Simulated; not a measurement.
The calculation used DFT PBE, scalar-relativistic, plane waves, PAW. All cells share a 420 eV cutoff and Γ-centred k meshes spaced about 0.3 Å⁻¹ or finer (0.25 for metals, 2π included). No spin polarisation.

All energies are static (0 K, no zero-point motion).

Two relaxed structures of Zn₂SbO₄:

A.

```yaml
crystal:
  lattice:
    - [3.87585, 0.00000, 0.00000]
    - [0.00000, 3.87585, 0.00000]
    - [0.00000, 0.00000, 7.01267]
  atoms:
    - { symbol: Zn, position: [0.50000, 0.00000, 0.41806] }
    - { symbol: Zn, position: [0.00000, 0.50000, 0.58194] }
    - { symbol: Sb, position: [0.50000, 0.50000, 0.00000] }
    - { symbol: O, position: [0.50000, 0.00000, 0.11613] }
    - { symbol: O, position: [0.00000, 0.50000, 0.88387] }
    - { symbol: O, position: [0.50000, 0.50000, 0.50000] }
    - { symbol: O, position: [0.00000, 0.00000, 0.50000] }
```

B.

```yaml
crystal:
  lattice:
    - [1.68645, 0.97367, 11.91520]
    - [-1.68645, 0.97367, 11.91520]
    - [0.00000, -1.94734, 11.91520]
  atoms:
    - { symbol: Zn, position: [0.86501, 0.86501, 0.86501] }
    - { symbol: Zn, position: [0.13500, 0.13500, 0.13500] }
    - { symbol: Sb, position: [0.00000, 0.00000, 0.00000] }
    - { symbol: O, position: [0.20023, 0.20023, 0.20023] }
    - { symbol: O, position: [0.79977, 0.79977, 0.79977] }
    - { symbol: O, position: [0.36084, 0.36084, 0.36084] }
    - { symbol: O, position: [0.63916, 0.63916, 0.63916] }
```

Question: Which is lower in energy, and by how much?

Answer: B is lower, by 51 meV/atom. A has space group P-4m2 (No. 115), 15.0 Å³/atom and no gap on its mesh; B has space group R-3m (No. 166), 16.8 Å³/atom and no gap. Counting O atoms around Sb and Zn (those within 1.25 times the shortest such distance or 1.15 times the sum of covalent radii, 1.27 where that leaves under three; a plus sign parts nearer from farther groups), A has Zn 5, Sb 4 and B has Zn 3+1, Sb 6. In A, Zn is surrounded by 5 O at 2.02–2.12 Å; Sb has 4 O at 2.10 Å; O on a site of symmetry 2mm has 2 Sb at 2.10 Å and 1 Zn at 2.12 Å; 2 more sites not described. In B, around Zn lie 3 O at 1.95 Å and 1 O at 2.33 Å; Sb has 6 O at 2.18 Å; O on its first site is surrounded by 3 Zn at 1.95 Å and 1 Zn at 2.33 Å; 1 more site not described. Both come from trial cells of a structure search.

Weakly bound directions are ill-defined at this level, which has no dispersion term (R-3m), and this can change margins and order among such cells. Spin–orbit coupling, which can matter for Sb, is left out. In P-4m2, R-3m an odd number of electrons in the primitive cell allows no gap without spin; a larger cell or a magnetic state could open one. Cells relaxed within their symmetry can be saddle points.

Time and hardware: of two of the runs behind this (PBE cell relaxation; inputs of 7 atoms), the shorter needed 4.6 min of wall time and the longer 5 min, on one thread of Arm Neoverse N1. Launch command: `dft run input.yaml --threads 1 --pin off --max-ram 2560MiB --backend cpu --events-out ev --progress --plain --runs-dir out`. The hosts were shared, so the times are rough. The program was a development build.
